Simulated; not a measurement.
Crystal: NdO, rock salt type, 2 atoms in the cell.

Level of theory: r²SCAN, all-electron LAPW, point nucleus.

k-mesh 12×12×12 Γ-centred; Fermi–Dirac smearing of 0.1 eV; no spin polarisation; no spin–orbit coupling.

```json
{"V (Å³/atom)": "13.552", "a (Å)": "4.7683", "E − E(min) (meV/atom)": "60.53", "P (GPa)": "15.36"}
{"V (Å³/atom)": "13.994", "a (Å)": "4.8195", "E − E(min) (meV/atom)": "26.39", "P (GPa)": "9.56"}
{"V (Å³/atom)": "14.436", "a (Å)": "4.8698", "E − E(min) (meV/atom)": "6.97", "P (GPa)": "4.67"}
{"V (Å³/atom)": "14.877", "a (Å)": "4.9189", "E − E(min) (meV/atom)": "0.00", "P (GPa)": "0.50"}
{"V (Å³/atom)": "15.319", "a (Å)": "4.9672", "E − E(min) (meV/atom)": "3.65", "P (GPa)": "-3.05"}
```

Question: Fit a third-order Birch–Murnaghan equation of state to the energies.

Answer: V₀ = 14.935 Å³/atom (a₀ = 4.925 Å), B₀ = 127 GPa, B₀′ = 4.48.

The open f shell is treated without spin here, so this is a model state and not the ground state. With an open f shell the self-consistent state may not be the lowest one.
